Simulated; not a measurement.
# A defect in a wire: Al wire of staggered 3-rings, Pd in place of one Al

Wanted: the relaxed defect and the transmission past it, beside the channels of the perfect wire.

Main program and level: unnamed code; DFT PBE, plane waves, PAW; relaxation of a wire's period, in the first sound run; inputs show where later runs differ.

### Step 1. The structure

The cell holds 6 atoms: 6 Al. Cell: a = 10.033 Å, b = 9.600 Å, c = 4.685 Å, α = 90.0°, β = 90.0°, γ = 90.0°. Vacuum lies along a and b. The structure's axis is c.

### Step 2. The relaxed wire

Band widths follow the bond lengths, so the wire is relaxed first. The atoms and the third cell vector are free; the box across stays fixed as vacuum. A Fermi-Dirac smearing is set since the result may be a metal. The pressure printed is a third of the stress's trace over the whole box, vacuum included; only the stress along the axis is relaxed.

File input.yaml:

```yaml
crystal:
  lattice:
    - [10.033, 0.0, 0.0]
    - [0.0, 9.6, 0.0]
    - [0.0, 0.0, 4.6850066894]
  atoms:
    - { symbol: Al, position: [0.419432704, 0.645789288, 0.0] }
    - { symbol: Al, position: [0.419432704, 0.354166667, 0.0] }
    - { symbol: Al, position: [0.661085743, 0.499977978, 0.0] }
    - { symbol: Al, position: [0.33888169, 0.499977978, 0.5] }
    - { symbol: Al, position: [0.58053473, 0.645789288, 0.5] }
    - { symbol: Al, position: [0.58053473, 0.354166667, 0.5] }
kpoints:
  mp_grid: { grid: [1, 1, 18] }
scf:
  occupations: { method: fermi_dirac, width: 0.05 }
hamiltonian:
  xc: pbe
relax:
  cell: { fix: [a, b, alpha, beta, gamma] }
  max_steps: 60
```

Launch:

```sh
dft run input.yaml --threads 4 --pin off --max-ram 16384MiB --backend cpu --events-out ev --progress --plain --runs-dir out
```

Numbers of over 12 decimals in the logs are rounded to 6 here.

Output:

```text
Engine: dft, aarch64-unknown-linux-gnu
Pseudopotentials: kind: paw
Pseudopotential: Al, paw, valence charge 3, recommended cutoff 420 eV (normal), Al.paw
Functional definition: PBE
  parameter kappa = 0.804
  parameter beta = 0.066725
  exchange = pbe_x(kappa = kappa, mu = beta*pi^2/3)
  correlation = pbe_c(beta = beta)
Crystal: 6 atoms, lattice volume = 451.245 Å³
Basis set: ecut = 420 eV, 8795 PW (Γ), exchange–correlation on 144×144×64 points (8 copies of the dense FFT grid, shifted against one another)
Bands: 15, of which v1, the nominal top of the filled ones, is band 9 counted from 1 (8 counted from 0)
Symmetry: 8 space group operations
Space group: Pmma (ITA 51), of the structure as read, at distance tolerance 7.7e-5 Å
k-points: 10 of 18
Non-local potential: Al, projectors of the file, l = 0: 2, l = 1: 2, l = 2: 1
PAW form: soft (Blöchl's): semilocal exchange-correlation on the pseudo side does not see the compensation charge
PAW one-centre angular grid: Al, 110 points (default); XC on 64 Gauss nodes
Initial density: superposition of atomic densities (neutral atoms: chi_scale 0, normalization atom), corrected by the library's trained network
Initial wavefunctions: pseudopotential atomic-orbital guess
Functional: x = pbe(κ = 0.804, μ = 0.219515), c = pbe(β = 0.066725)
SCF iter   1: F=—  HF=-3220.038030 eV  |F-HF|=—  |Δ(HF+E_count)|=         —  Δρ=1.27e-3  dr2=1.56e-2  ethr=1.77e-3  ⟨swp⟩=9.3  Hψ=1171  notcnv=0
preconditioner: auto → LDOS  [insulator: Δε(μ)=0.209 eV  Ē_g=5.066 eV  σ=0.050 eV  W_gap=0.78  n_scr=30 (ndim 8)  ℏωp=7.4 eV  f_vac=0.424  D(μ)=1.47/eV (n_scr^D=4)  ε∞_Penn≈3.1  β→1.0]
SCF iter   2: F=—  HF=-3220.039018 eV  |F-HF|=—  |Δ(HF+E_count)|=   9.88e-4  Δρ=4.49e-4  dr2=2.81e-3  ethr=8.64e-5  ⟨swp⟩=2.0  Hψ=376  notcnv=0  defer=4
SCF iter   3: F=—  HF=-3220.038897 eV  |F-HF|=—  |Δ(HF+E_count)|=   1.21e-4  Δρ=1.49e-4  dr2=3.80e-4  ethr=1.56e-5  ⟨swp⟩=2.2  Hψ=233  notcnv=0  defer=4
SCF iter   4: F=—  HF=-3220.038865 eV  |F-HF|=—  |Δ(HF+E_count)|=   3.27e-5  Δρ=3.27e-5  dr2=1.22e-5  ethr=2.11e-6  ⟨swp⟩=2.2  Hψ=222  notcnv=0  defer=4
SCF iter   5: F=—  HF=-3220.038953 eV  |F-HF|=—  |Δ(HF+E_count)|=   8.87e-5  Δρ=6.19e-6  dr2=5.33e-7  ethr=6.77e-8  ⟨swp⟩=2.2  Hψ=248  notcnv=0  defer=4
SCF iter   6: F=-3220.038953 eV  HF=-3220.038953 eV  |F-HF|=3.17e-10  |Δ(HF+E_count)|=   9.71e-8  Δρ=6.69e-7  dr2=4.60e-9  ethr=5.56e-10  ⟨swp⟩=5.1  Hψ=564  notcnv=0
SCF 1 converged in 6 iterations: F = -3220.038953 eV  dr2 = 4.60e-9
  greatest PAW one-centre occupation: 0.497 electrons in one spin orbital (limit 2), on the Al atom at site 5 (counted from 0), in its partial waves of l = 0
relax step   1: F+E_penalty+E_count = -3220.03895343 eV  Δ(F+E_penalty+E_count) = +0.000e0 eV  max|allowed force component| = 4.769e-2 eV/Å  Δτ_max = 0.0000 Å  P = -1.232 GPa  Ω = 451.245 Å³  fix = [a, b, alpha, beta, gamma]  reactions: a -0.248, b -0.278 GPa  (6 SCF iters, dr2 threshold 1.00e-7 eV, accepted)
Crystal: 6 atoms, lattice volume = 429.221 Å³
Basis set: ecut = 420 eV, 8415 PW (Γ), exchange–correlation on 144×144×64 points (8 copies of the dense FFT grid, shifted against one another)
Initial density: handed on by an earlier stage of this run
Initial wavefunctions: those handed on with the density
iter 1 solved again at ethr=5.34e-4 eV; its pass at ethr=3.10e-3 eV (dr2=9.61e-2 eV) is discarded
SCF iter   1: F=—  HF=-3220.352454 eV  |F-HF|=—  |Δ(HF+E_count)|=         —  Δρ=2.12e-3  dr2=1.02e-1  ethr=5.34e-4  ⟨swp⟩=1.2  Hψ=1187  notcnv=0
preconditioner: auto → LDOS  [insulator: Δε(μ)=0.122 eV  Ē_g=5.240 eV  σ=0.050 eV  W_gap=0.54  n_scr=30 (ndim 8)  ℏωp=7.6 eV  f_vac=0.423  D(μ)=2.64/eV (n_scr^D=8)  ε∞_Penn≈3.1  β→1.0]
SCF iter   2: F=—  HF=-3220.332847 eV  |F-HF|=—  |Δ(HF+E_count)|=   1.96e-2  Δρ=1.68e-3  dr2=4.93e-2  ethr=5.34e-4  ⟨swp⟩=3.0  Hψ=297  notcnv=0
SCF iter   3: F=—  HF=-3220.326801 eV  |F-HF|=—  |Δ(HF+E_count)|=   6.05e-3  Δρ=2.18e-4  dr2=1.06e-3  ethr=2.74e-4  ⟨swp⟩=2.2  Hψ=270  notcnv=0
SCF iter   4: F=—  HF=-3220.326616 eV  |F-HF|=—  |Δ(HF+E_count)|=   1.85e-4  Δρ=4.63e-5  dr2=1.63e-5  ethr=5.87e-6  ⟨swp⟩=2.1  Hψ=317  notcnv=0
SCF iter   5: F=—  HF=-3220.326796 eV  |F-HF|=—  |Δ(HF+E_count)|=   1.80e-4  Δρ=7.47e-6  dr2=2.41e-7  ethr=3.33e-9  ⟨swp⟩=4.7  Hψ=741  notcnv=0
SCF iter   6: F=-3220.326796 eV  HF=-3220.326796 eV  |F-HF|=5.07e-9  |Δ(HF+E_count)|=   3.49e-7  Δρ=1.42e-6  dr2=1.49e-8  ethr=1.34e-9  ⟨swp⟩=2.9  Hψ=568  notcnv=0
SCF 2 converged in 6 iterations: F = -3220.326796 eV  dr2 = 1.49e-8
relax step   2: F+E_penalty+E_count = -3220.32679595 eV  Δ(F+E_penalty+E_count) = -2.878e-1 eV  max|allowed force component| = 3.876e-2 eV/Å  Δτ_max = 0.0104 Å  P = -0.612 GPa  Ω = 429.221 Å³  energy of the carried Pulay correction = +1.767e-3 eV  fix = [a, b, alpha, beta, gamma]  reactions: a -0.235, b -0.311 GPa  (6 SCF iters, dr2 threshold 6.00e-7 eV, accepted)
Crystal: 6 atoms, lattice volume = 414.317 Å³
Basis set: ecut = 420 eV, 8063 PW (Γ), exchange–correlation on 144×144×64 points (8 copies of the dense FFT grid, shifted against one another)
iter 1 solved again at ethr=2.37e-4 eV; its pass at ethr=3.10e-3 eV (dr2=4.27e-2 eV) is discarded
SCF iter   1: F=—  HF=-3220.406482 eV  |F-HF|=—  |Δ(HF+E_count)|=         —  Δρ=1.48e-3  dr2=4.40e-2  ethr=2.37e-4  ⟨swp⟩=1.4  Hψ=1194  notcnv=0
preconditioner: auto → LDOS  [metal: Δε(μ)=0.038 eV  Ē_g=5.342 eV  σ=0.050 eV  W_gap=0.19  n_scr=30 (ndim 8)  ℏωp=7.7 eV  f_vac=0.430  D(μ)=4.11/eV (n_scr^D=12)  β→1.0]
SCF iter   2: F=—  HF=-3220.393804 eV  |F-HF|=—  |Δ(HF+E_count)|=   1.27e-2  Δρ=9.52e-4  dr2=8.77e-3  ethr=2.37e-4  ⟨swp⟩=2.6  Hψ=278  notcnv=0
SCF iter   3: F=—  HF=-3220.394292 eV  |F-HF|=—  |Δ(HF+E_count)|=   4.88e-4  Δρ=1.60e-4  dr2=7.20e-4  ethr=4.87e-5  ⟨swp⟩=2.1  Hψ=285  notcnv=0
SCF iter   4: F=—  HF=-3220.394188 eV  |F-HF|=—  |Δ(HF+E_count)|=   1.04e-4  Δρ=3.74e-5  dr2=2.22e-5  ethr=4.00e-6  ⟨swp⟩=2.1  Hψ=230  notcnv=0
SCF iter   5: F=—  HF=-3220.394277 eV  |F-HF|=—  |Δ(HF+E_count)|=   8.89e-5  Δρ=6.39e-6  dr2=5.68e-7  ethr=3.33e-9  ⟨swp⟩=4.5  Hψ=729  notcnv=0
SCF iter   6: F=-3220.394277 eV  HF=-3220.394277 eV  |F-HF|=3.71e-9  |Δ(HF+E_count)|=   1.17e-7  Δρ=1.55e-6  dr2=1.78e-8  ethr=3.15e-9  ⟨swp⟩=3.1  Hψ=594  notcnv=0
SCF 3 converged in 6 iterations: F = -3220.394277 eV  dr2 = 1.78e-8
relax step   3: F+E_penalty+E_count = -3220.39427737 eV  Δ(F+E_penalty+E_count) = -6.748e-2 eV  max|allowed force component| = 1.547e-1 eV/Å  Δτ_max = 0.0080 Å  P = +0.108 GPa  Ω = 414.317 Å³  energy of the carried Pulay correction = +3.014e-3 eV  fix = [a, b, alpha, beta, gamma]  reactions: a +0.120, b +0.081 GPa  (6 SCF iters, dr2 threshold 6.00e-7 eV, accepted)
[...]
relax step   4: F+E_penalty+E_count = -3220.39042640 eV  Δ(F+E_penalty+E_count) = +3.851e-3 eV  max|allowed force component| = 8.093e-2 eV/Å  Δτ_max = 0.0519 Å  P = -0.200 GPa  Ω = 408.765 Å³  energy of the carried Pulay correction = +3.489e-3 eV  fix = [a, b, alpha, beta, gamma]  (5 SCF iters, dr2 threshold 6.00e-7 eV, rejected (line search))
[...]
relax step   5: F+E_penalty+E_count = -3220.40403563 eV  Δ(F+E_penalty+E_count) = -9.758e-3 eV  max|allowed force component| = 9.147e-3 eV/Å  Δτ_max = 0.0242 Å  P = -0.106 GPa  Ω = 413.156 Å³  energy of the carried Pulay correction = +3.113e-3 eV  fix = [a, b, alpha, beta, gamma]  reactions: a -0.188, b -0.242 GPa  (8 SCF iters, accepted)
[...]
relax step   6: F+E_penalty+E_count = -3220.40372971 eV  Δ(F+E_penalty+E_count) = +3.059e-4 eV  max|allowed force component| = 3.110e-2 eV/Å  Δτ_max = 0.0133 Å  P = -0.128 GPa  Ω = 414.487 Å³  energy of the carried Pulay correction = +2.999e-3 eV  fix = [a, b, alpha, beta, gamma]  (6 SCF iters, dr2 threshold 3.03e-8 eV, rejected (line search))
[...]
relax step   7: F+E_penalty+E_count = -3220.40436421 eV  Δ(F+E_penalty+E_count) = -3.286e-4 eV  max|allowed force component| = 3.761e-3 eV/Å  Δτ_max = 0.0029 Å  P = -0.135 GPa  Ω = 413.892 Å³  energy of the carried Pulay correction = +3.050e-3 eV  fix = [a, b, alpha, beta, gamma]  reactions: a -0.182, b -0.248 GPa  (7 SCF iters, accepted)
Basis set: ecut = 420 eV, 8063 PW (Γ), exchange–correlation on 144×144×60 points (8 copies of the dense FFT grid, shifted against one another)
Initial wavefunctions: pseudopotential atomic-orbital guess (no wavefunctions were taken with the density)
iter 1 solved again at ethr=1.06e-6 eV; its pass at ethr=3.10e-3 eV (dr2=1.91e-4 eV) is discarded
SCF iter   1: F=—  HF=-3220.402821 eV  |F-HF|=—  |Δ(HF+E_count)|=         —  Δρ=2.39e-5  dr2=2.20e-7  ethr=1.06e-6  ⟨swp⟩=3.5  Hψ=1561  notcnv=0
eigensolver tolerance schedule: the retry pair's looser diagonalisation over-reported the residual by 867.17 of it (diagonalisation noise at 0.42 of the residual, at the tolerance the schedule requests for it); recorded, not acted on — ethr = c·dr2/N_el stays at c = 1.0e-1
preconditioner: auto → LDOS  [metal: Δε(μ)=0.028 eV  Ē_g=5.244 eV  σ=0.050 eV  W_gap=0.14  n_scr=30 (ndim 8)  ℏωp=7.7 eV  f_vac=0.429  D(μ)=5.24/eV (n_scr^D=22)  β→1.0]
SCF iter   2: F=—  HF=-3220.402954 eV  |F-HF|=—  |Δ(HF+E_count)|=   1.33e-4  Δρ=1.41e-6  dr2=9.66e-9  ethr=1.22e-9  ⟨swp⟩=3.0  Hψ=326  notcnv=0
SCF iter   3: F=—  HF=-3220.402954 eV  |F-HF|=—  |Δ(HF+E_count)|=   6.07e-9  Δρ=3.66e-7  dr2=1.26e-9  ethr=5.36e-11  ⟨swp⟩=2.2  Hψ=243  notcnv=0
SCF iter   4: F=—  HF=-3220.402954 eV  |F-HF|=—  |Δ(HF+E_count)|=  1.70e-10  Δρ=9.33e-8  dr2=1.03e-10  ethr=7.00e-12  ⟨swp⟩=2.5  Hψ=241  notcnv=0
SCF iter   5: F=-3220.402954 eV  HF=-3220.402954 eV  |F-HF|=1.82e-12  |Δ(HF+E_count)|=  1.32e-11  Δρ=3.16e-8  dr2=9.38e-12  ethr=1.00e-12  ⟨swp⟩=5.0  Hψ=527  notcnv=0
SCF 8 converged in 5 iterations: F = -3220.402954 eV  dr2 = 9.38e-12
relax step   8: F+E_penalty+E_count = -3220.40295397 eV  Δ(F+E_penalty+E_count) = +1.410e-3 eV  max|allowed force component| = 3.780e-3 eV/Å  Δτ_max = 0.0000 Å  P = -0.142 GPa  Ω = 413.892 Å³  fix = [a, b, alpha, beta, gamma]  reactions: a -0.187, b -0.253 GPa  stress off target by 1.32e-2 GPa on what of the cell is left free  SCF on the basis re-selected at this cell (its energy is not comparable with the rows above)  (5 SCF iters)
basis re-selected at this cell: Δ(F+E_penalty+E_count) = +1.410e-3 eV, ΔP = -0.007 GPa vs the last step (what re-selecting the basis moved, of the pressure what is left beyond the Pulay correction that the steps carried, after the strain that the cell walked since its last selection, with what the two solves' SCF thresholds leave and, on support functions, any second-order correction that the steps lacked; it is no measure of the basis error at this ecutwfc). The dense FFT grid was sized anew with the basis: this SCF ran on 72×72×30 points, the steps before it on 72×72×32, so part of this shift can come from that change (see relax.cell in the input reference). [rest of the remark cut]
SCF converged after 5 iterations
Free energy (F): -3220.402954 eV
Harris-Foulkes:  -3220.402954 eV  (|F-HF|=1.82e-12)
Internal energy: -3220.365702 eV  (E = F + TS)
E sigma→0 (E₀):  -3220.384328 eV
Entropy (-TS):   -0.037252 eV (-6.209 meV/atom)
Fermi energy:    -1.208228 eV
--- Per-component energies (eV) ---
  E_band       = -84.481265
  E_kinetic    = 120.411410
  E_local      = -765.155043  (includes V_loc(G=0)·N_el)
  E_nonlocal   = 66.364626
  E_hartree    = 337.781324
  E_xc         = -228.061693
  E_vxc        = -159.525189  (∫ρ·V_xc dr)
  E_paw        = -2804.065947  (= ΣΔE_a)
  E_vpaw       = -22.139638  (= ΣTr[D̂ρ^β])
  E_aug_tail   = -0.000012  (compensation charges beyond the density's cutoff)
  E_ewald      = 52.359634
  E_smearing   = -0.037252  (= −TS)
  E_closure    = -0.000000  (closes the sum)
  Σ components = -3220.402954   (vs F -3220.402954, Δ=0.00e0)
--- Forces (eV/Å), atoms counted from 1 ---
  atom   1  Al     0.00377968    -0.00086562     0.00000000
  atom   2  Al     0.00377968     0.00086562     0.00000000
  atom   3  Al    -0.00369667     0.00000000     0.00000000
  atom   4  Al     0.00369667     0.00000000     0.00000000
  atom   5  Al    -0.00377968    -0.00086562     0.00000000
  atom   6  Al    -0.00377968     0.00086562     0.00000000
  max |Σ_I F_I| component: 0.00e0 eV/Å
--- Stress (GPa, compression-positive) ---
       -0.186935       0.000000       0.000000
        0.000000      -0.253076       0.000000
        0.000000       0.000000       0.013158
  P = ⅓ Tr σ = -0.1423 GPa (-1.423 kbar)
--- Relaxed structure (7 steps of the walk, 5 accepted, 1 SCFs on fresh bases) ---
  F+E_penalty+E_count = -3220.40295397 eV   max|allowed force component| = 3.780e-3 eV/Å   (the final SCF, on the basis selected at the relaxed cell)
  cell:  # Å, volume = 413.8923 Å³
    - [10.033, 0.0, 0.0]
    - [0.0, 9.6, 0.0]
    - [0.0, 0.0, 4.297198]
  atoms:
    - { symbol: Al, position: [0.418532, 0.648345, 0.0] }
    - { symbol: Al, position: [0.418532, 0.351611, 0.0] }
    - { symbol: Al, position: [0.663899, 0.499978, 0.0] }
    - { symbol: Al, position: [0.336069, 0.499978, 0.5] }
    - { symbol: Al, position: [0.581436, 0.648345, 0.5] }
    - { symbol: Al, position: [0.581436, 0.351611, 0.5] }
```

Elapsed: 12 s, on 4 threads of Arm Neoverse V1, shared host; peak memory 0.62 GiB.

Relaxation path:

```tsv
step	energy less that of the first step (eV)	largest force component (eV/Å)	pressure (GPa)	volume (Å³)
1	0.0000	0.0477	-1.23	451.24
2	-0.2878	0.0388	-0.61	429.22
3	-0.3553	0.1547	0.11	414.32
4	-0.3515	0.0809	-0.20	408.77
5	-0.3651	0.0091	-0.11	413.16
6	-0.3648	0.0311	-0.13	414.49
7	-0.3654	0.0038	-0.14	413.89
8*	-0.3640	0.0038	-0.14	413.89
```

Relaxation steps marked * repeat the geometry before them on a plane-wave basis chosen anew for their cell, so energy and pressure can jump there. Relaxation steps 4, 6 were tried and not accepted.

Forces are held to the 8 operations that the run works with; a distortion that breaks them can't arise in this run.

```tsv
cell as run	before	after	change
c (Å)	4.685	4.297	-8.3 %
```

The atoms that moved most (Å, along periodic axes as changes of fractional coordinates times the final cell, across vacuum about the mean position):

```tsv
atom	dx	dy	dz	length
Al3	0.028	0.000	0.000	0.028
Al4	-0.028	0.000	0.000	0.028
Al1	-0.009	0.025	0.000	0.026
Al5	0.009	0.025	0.000	0.026
Al2	-0.009	-0.025	0.000	0.026
Al6	0.009	-0.025	0.000	0.026
```

The relaxed structure:

```cif
data_structure
_symmetry_space_group_name_H-M 'P 1'
_symmetry_Int_Tables_number 1
_cell_length_a 10.0330
_cell_length_b 9.6000
_cell_length_c 4.2972
_cell_angle_alpha 90.000
_cell_angle_beta 90.000
_cell_angle_gamma 90.000
_cell_volume 413.89
loop_
_atom_site_label
_atom_site_type_symbol
_atom_site_fract_x
_atom_site_fract_y
_atom_site_fract_z
_atom_site_occupancy
Al1 Al 0.41853 0.64835 0.00000 1
Al2 Al 0.41853 0.35161 0.00000 1
Al3 Al 0.66390 0.49998 0.00000 1
Al4 Al 0.33607 0.49998 0.50000 1
Al5 Al 0.58144 0.64835 0.50000 1
Al6 Al 0.58144 0.35161 0.50000 1
```

This step gave:

```yaml
energy_at_zero_smearing: -3220.3843 eV
cell_length_along_the_wire: 4.297 Å
```

The cell's length comes to 4.297 Å with spin left out.

(Part 1 of 4 ends here.)

[Logs are printed without paths, hosts, clocks, repeated set-up lines and the standing remarks that a program may print on its own settings, such as how far it seeks lower states.]

[Hosts, paths, dates, database ids (printed as entryN), source tags and the programs' standing remarks are cut or masked in the printed files.]
